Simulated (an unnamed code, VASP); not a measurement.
# TiC in two plane-wave programs, part 2 of 3

Wanted: the spread between two codes on one cell, functional and k mesh. The cell is generated by rule, not measured, and may not be a known phase. The cell is taken from a series of runs on this material, whose earlier steps may have relaxed, scaled, displaced or heated it; both programs get it as it stands.

VASP 6.6.1 and the unnamed code.

So far: The starting structure; the unnamed code: zone-centre phonons, PBE.

### 3. VASP: zone-centre phonons, PBE

Level of this step: PBE; plane waves and PAW (Ti_sv, C); invented cell (VASP).

The same cell, functional, mesh and smearing now go to VASP, with its own data sets.

Lines of VASP's logs that name or quote its potential files are left out.

INCAR reads:

```
SYSTEM = TiC
PREC = Accurate
ENCUT = 600
EDIFF = 1E-08
NELM = 120
ISMEAR = 1
SIGMA = 0.2
LREAL = .FALSE.
ALGO = Normal
GGA = PE
NBANDS = 22
LASPH = .TRUE.
LORBIT = 11
LWAVE = .FALSE.
LCHARG = .FALSE.
ISIF = 2
IBRION = 8
GGA_COMPAT = .FALSE.
KPAR = 2
```

POSCAR reads:

```
TiC
1.0
    3.6148821752     -0.0000031110      0.0000000000
   -1.8074383934      3.1305813509      0.0000000000
    0.0000000000      0.0000000000      4.2869033657
Ti C
2 2
Direct
    0.3333333333      0.6666666667      0.2500000000
    0.6666666667      0.3333333333      0.7500000000
    0.6666666667      0.3333333333      0.2500000000
    0.3333333333      0.6666666667      0.7500000000
```

KPOINTS reads:

```
Automatic mesh
0
Gamma
15 15 12
0 0 0
```

Potentials, in the order of the species: Ti_sv and C (PBE family, release 64).

On the command line:

```console
> mpirun -np 2 vasp_std
```

Log:

```text
[banner, memory and clock lines left out]
running    2 mpi-ranks, on    1 nodes
 distrk:  each k-point on    1 cores,    2 groups
 distr:  one band on    1 cores,    1 groups

 POSCAR found type information on POSCAR TiC
 POSCAR found :  2 types and       4 ions
 LDA part: xc-table for (Slater+PW92), standard interpolation
 POSCAR, INCAR and KPOINTS ok, starting setup
 FFT: planning ... GRIDC
 FFT: planning ... GRID_SOFT
 FFT: planning ... GRID
 WAVECAR not read
 entering main loop
       N       E                     dE             d eps       ncg     rms          rms(c)
DAV:   1     0.385731258741E+03    0.38573E+03   -0.17885E+04  8324   0.190E+03
DAV:   2     0.694760203691E+01   -0.37878E+03   -0.36441E+03  8422   0.524E+02
DAV:   3    -0.450256334087E+02   -0.51973E+02   -0.50070E+02 14710   0.158E+02
DAV:   4    -0.482909373896E+02   -0.32653E+01   -0.32587E+01 11624   0.395E+01
DAV:   5    -0.484693179507E+02   -0.17838E+00   -0.17836E+00 12044   0.747E+00    0.258E+01
DAV:   6    -0.373630158022E+02    0.11106E+02   -0.96041E+01 11200   0.775E+01    0.953E+00
DAV:   7    -0.364279557938E+02    0.93506E+00   -0.14558E+01 11182   0.304E+01    0.586E+00
DAV:   8    -0.364166942728E+02    0.11262E-01   -0.49995E-01 11456   0.648E+00    0.263E+00
DAV:   9    -0.364422959975E+02   -0.25602E-01   -0.15599E-01 11524   0.297E+00    0.863E-01
DAV:  10    -0.364470398317E+02   -0.47438E-02   -0.15681E-01 11392   0.374E+00    0.669E-01
DAV:  11    -0.364386702826E+02    0.83695E-02   -0.55782E-02 11732   0.196E+00    0.989E-02
DAV:  12    -0.364386697174E+02    0.56516E-06   -0.12232E-03 11834   0.293E-01    0.636E-02
DAV:  13    -0.364386409570E+02    0.28760E-04   -0.44481E-04 11676   0.140E-01    0.136E-02
DAV:  14    -0.364386371386E+02    0.38184E-05   -0.90261E-05 11694   0.960E-02    0.145E-02
DAV:  15    -0.364386339613E+02    0.31773E-05   -0.19648E-05 11934   0.355E-02    0.200E-03
DAV:  16    -0.364386341526E+02   -0.19129E-06   -0.59085E-07 10696   0.671E-03    0.135E-03
DAV:  17    -0.364386342563E+02   -0.10369E-06   -0.81469E-08 10492   0.251E-03    0.342E-04
DAV:  18    -0.364386342414E+02    0.14918E-07   -0.74008E-09  7262   0.886E-04    0.775E-05
DAV:  19    -0.364386342511E+02   -0.97843E-08   -0.16951E-09  6966   0.407E-04
   1 F= -.36438634E+02 E0= -.36439101E+02  d E =0.140103E-02
 Linear response reoptimize wavefunctions to high precision
DAV:   1    -0.364386342550E+02   -0.38963E-08   -0.26019E-09  8262   0.393E-04
DAV:   2    -0.364386342550E+02   -0.72760E-11   -0.36657E-10  6804   0.148E-04
 Linear response DOF=           4
 Linear response progress:
  Degree of freedom:   1/  4
       N       E                     dE             d eps       ncg     rms          rms(c)
RMM:   1    -0.726003287312E+00   -0.72600E+00    0.11824E+01 35112   0.131E+02
RMM:   2    -0.695771781180E+00    0.30232E-01   -0.33137E-01 63232   0.449E+00    0.278E-01
RMM:   3    -0.691411058715E+00    0.43607E-02   -0.23658E-02 76392   0.114E+00    0.145E-01
RMM:   4    -0.691690099623E+00   -0.27904E-03   -0.13764E-02 84792   0.547E-01    0.288E-02
RMM:   5    -0.692583221086E+00   -0.89312E-03   -0.18478E-03 87878   0.206E-01    0.154E-02
RMM:   6    -0.693102307773E+00   -0.51909E-03   -0.70000E-04 87825   0.101E-01    0.808E-03
RMM:   7    -0.693524971105E+00   -0.42266E-03   -0.17948E-04 82663   0.559E-02    0.225E-03
RMM:   8    -0.693506961415E+00    0.18010E-04   -0.69123E-05 90118   0.300E-02    0.948E-04
RMM:   9    -0.693526787695E+00   -0.19826E-04   -0.22449E-05 90051   0.173E-02    0.706E-04
RMM:  10    -0.693568577931E+00   -0.41790E-04   -0.21591E-05 87010   0.105E-02    0.599E-04
RMM:  11    -0.693547882614E+00    0.20695E-04   -0.16481E-05 87244   0.688E-03    0.193E-04
RMM:  12    -0.693547827780E+00    0.54834E-07   -0.16669E-05 89686   0.479E-03    0.253E-04
RMM:  13    -0.693549687940E+00   -0.18602E-05   -0.18640E-05 90383   0.344E-03    0.235E-04
RMM:  14    -0.693549130552E+00    0.55739E-06   -0.17753E-05 88681   0.269E-03    0.284E-04
RMM:  15    -0.693555910728E+00   -0.67802E-05   -0.15446E-05 78274   0.228E-03    0.781E-05
RMM:  16    -0.693557053540E+00   -0.11428E-05   -0.14194E-05 89919   0.187E-03    0.549E-05
RMM:  17    -0.693556939582E+00    0.11396E-06   -0.11409E-05 89291   0.159E-03    0.648E-05
RMM:  18    -0.693556948164E+00   -0.85829E-08   -0.10404E-05 90306   0.140E-03    0.771E-05
RMM:  19    -0.693557977026E+00   -0.10289E-05   -0.85956E-06 78533   0.128E-03    0.390E-05
RMM:  20    -0.693557867024E+00    0.11000E-06   -0.80109E-06 89220   0.114E-03    0.424E-05
RMM:  21    -0.693557853206E+00    0.13818E-07   -0.67821E-06 87863   0.104E-03    0.430E-05
RMM:  22    -0.693558101866E+00   -0.24866E-06   -0.62730E-06 83742   0.956E-04    0.370E-05
 first order change of Fermi-energy  -0.14925E-05
 force on displaced ion       1 direction 1 : -15.412   0.006   0.000
 Linear response progress:
  Degree of freedom:   2/  4
       N       E                     dE             d eps       ncg     rms          rms(c)
RMM:   1    -0.756932068811E+00   -0.75693E+00    0.92863E+00 12602   0.128E+02
RMM:   2    -0.731110130538E+00    0.25822E-01   -0.29200E-01 22624   0.411E+00    0.251E-01
RMM:   3    -0.728060456635E+00    0.30497E-02   -0.25791E-02 27606   0.110E+00    0.124E-01
RMM:   4    -0.728244390292E+00   -0.18393E-03   -0.13585E-02 29526   0.526E-01    0.240E-02
RMM:   5    -0.728880851229E+00   -0.63646E-03   -0.21195E-03 30654   0.212E-01    0.159E-02
RMM:   6    -0.729433047276E+00   -0.55220E-03   -0.87455E-04 30187   0.111E-01    0.749E-03
RMM:   7    -0.729733159643E+00   -0.30011E-03   -0.27646E-04 30130   0.598E-02    0.199E-03
RMM:   8    -0.729794377324E+00   -0.61218E-04   -0.14537E-04 30798   0.355E-02    0.950E-04
RMM:   9    -0.729815692373E+00   -0.21315E-04   -0.89882E-05 31844   0.224E-02    0.794E-04
RMM:  10    -0.729842403473E+00   -0.26711E-04   -0.75226E-05 30450   0.152E-02    0.319E-04
RMM:  11    -0.729855345877E+00   -0.12942E-04   -0.53277E-05 31363   0.115E-02    0.184E-04
RMM:  12    -0.729846201940E+00    0.91439E-05   -0.52159E-05 30944   0.917E-03    0.278E-04
RMM:  13    -0.729850914214E+00   -0.47123E-05   -0.40654E-05 30441   0.762E-03    0.185E-04
RMM:  14    -0.729857374850E+00   -0.64606E-05   -0.38340E-05 28589   0.665E-03    0.323E-05
[...]
RMM:  19    -0.729859996224E+00   -0.25842E-07   -0.17825E-05 31346   0.394E-03    0.147E-04
RMM:  20    -0.729860197554E+00   -0.20133E-06   -0.17723E-05 30142   0.363E-03    0.187E-04
RMM:  21    -0.729860391813E+00   -0.19426E-06   -0.14961E-05 28577   0.338E-03    0.179E-04
RMM:  22    -0.729860499159E+00   -0.10735E-06   -0.13319E-05 32180   0.311E-03    0.199E-04
RMM:  23    -0.729860663999E+00   -0.16484E-06   -0.97786E-06 31964   0.290E-03    0.218E-04
RMM:  24    -0.729860812410E+00   -0.14841E-06   -0.10613E-05 30036   0.271E-03    0.228E-04
RMM:  25    -0.729860918663E+00   -0.10625E-06   -0.77963E-06 32388   0.254E-03    0.245E-04
RMM:  26    -0.729861088690E+00   -0.17003E-06   -0.85476E-06 29813   0.239E-03    0.254E-04
 first order change of Fermi-energy   0.13334E-02
 force on displaced ion       1 direction 3 :   0.000   0.000 -14.207
 Linear response progress:
  Degree of freedom:   3/  4
       N       E                     dE             d eps       ncg     rms          rms(c)
RMM:   1    -0.133151205003E+00   -0.13315E+00   -0.60733E-02 70149   0.230E+00
RMM:   2    -0.121227807646E+00    0.11923E-01   -0.95157E-03 68896   0.635E-01    0.196E-01
RMM:   3    -0.121758446008E+00   -0.53064E-03   -0.37676E-03 75402   0.289E-01    0.961E-02
RMM:   4    -0.122845334166E+00   -0.10869E-02   -0.14769E-03 74510   0.192E-01    0.206E-02
RMM:   5    -0.122832847884E+00    0.12486E-04   -0.44137E-04 85183   0.782E-02    0.106E-02
RMM:   6    -0.122921957284E+00   -0.89109E-04   -0.66395E-05 84020   0.329E-02    0.409E-03
RMM:   7    -0.122896388414E+00    0.25569E-04   -0.15892E-05 84263   0.169E-02    0.138E-03
RMM:   8    -0.122906208434E+00   -0.98200E-05   -0.58000E-06 86938   0.897E-03    0.897E-04
RMM:   9    -0.122912096866E+00   -0.58884E-05   -0.19530E-06 87635   0.482E-03    0.405E-04
RMM:  10    -0.122913762883E+00   -0.16660E-05   -0.10850E-06 89157   0.266E-03    0.156E-04
RMM:  11    -0.122913728920E+00    0.33963E-07   -0.54622E-07 88767   0.152E-03    0.472E-05
RMM:  12    -0.122913942527E+00   -0.21361E-06   -0.15523E-07 90728   0.898E-04    0.491E-05
RMM:  13    -0.122913953666E+00   -0.11139E-07   -0.21083E-07 89199   0.556E-04    0.130E-05
RMM:  14    -0.122913881506E+00    0.72161E-07   -0.86901E-08 91083   0.364E-04    0.824E-06
RMM:  15    -0.122913879832E+00    0.16739E-08   -0.11413E-07 90642   0.255E-04    0.669E-06
RMM:  16    -0.122913888250E+00   -0.84181E-08   -0.51235E-08 87696   0.196E-04    0.603E-06
 first order change of Fermi-energy  -0.65265E-04
 force on displaced ion       3 direction 1 : -12.926   0.006   0.000
 Linear response progress:
  Degree of freedom:   4/  4
       N       E                     dE             d eps       ncg     rms          rms(c)
RMM:   1    -0.135545241392E+00   -0.13555E+00   -0.32864E-02 25253   0.226E+00
RMM:   2    -0.126321104390E+00    0.92241E-02   -0.12562E-02 25911   0.582E-01    0.150E-01
RMM:   3    -0.126966833373E+00   -0.64573E-03   -0.32640E-03 25448   0.291E-01    0.719E-02
RMM:   4    -0.127991187932E+00   -0.10244E-02   -0.15127E-03 26459   0.184E-01    0.206E-02
RMM:   5    -0.128157516344E+00   -0.16633E-03   -0.38366E-04 29666   0.815E-02    0.942E-03
RMM:   6    -0.128245622247E+00   -0.88106E-04   -0.66077E-05 28767   0.389E-02    0.600E-03
RMM:   7    -0.128278657449E+00   -0.33035E-04   -0.13879E-05 29090   0.211E-02    0.182E-03
RMM:   8    -0.128257107453E+00    0.21550E-04   -0.63803E-06 29806   0.119E-02    0.714E-04
RMM:   9    -0.128256448654E+00    0.65880E-06   -0.10571E-06 31632   0.613E-03    0.476E-04
RMM:  10    -0.128258956117E+00   -0.25075E-05    0.99834E-07 30406   0.342E-03    0.128E-04
RMM:  11    -0.128259257585E+00   -0.30147E-06    0.18481E-07 31448   0.188E-03    0.128E-04
RMM:  12    -0.128259446568E+00   -0.18898E-06    0.46399E-07 31410   0.110E-03    0.371E-05
RMM:  13    -0.128259334029E+00    0.11254E-06   -0.30130E-07 32186   0.642E-04    0.279E-05
RMM:  14    -0.128259300174E+00    0.33854E-07    0.47427E-08 31550   0.406E-04    0.221E-05
RMM:  15    -0.128259285870E+00    0.14304E-07   -0.16599E-07 31321   0.281E-04    0.421E-06
RMM:  16    -0.128259302919E+00   -0.17048E-07   -0.77056E-08 31978   0.204E-04    0.434E-06
RMM:  17    -0.128259307228E+00   -0.43088E-08   -0.98799E-08 31622   0.162E-04    0.278E-06
 first order change of Fermi-energy  -0.15848E-02
 force on displaced ion       3 direction 3 :  -0.000   0.000  -9.003
 Linear response finished
```

(Part 2 of 3 ends here.)

[Lines on the potential files, build, host, timing and source positions are cut from VASP's logs without a mark.]

[Logs are printed without paths, hosts, clocks, repeated set-up lines and the standing remarks that a program may print on its own settings, such as how far it seeks lower states.]

[Hosts, paths, dates, database ids (printed as entryN), source tags and the programs' standing remarks are cut or masked in the printed files.]

[VASP runs that did not converge can be left out without a line of their own.]
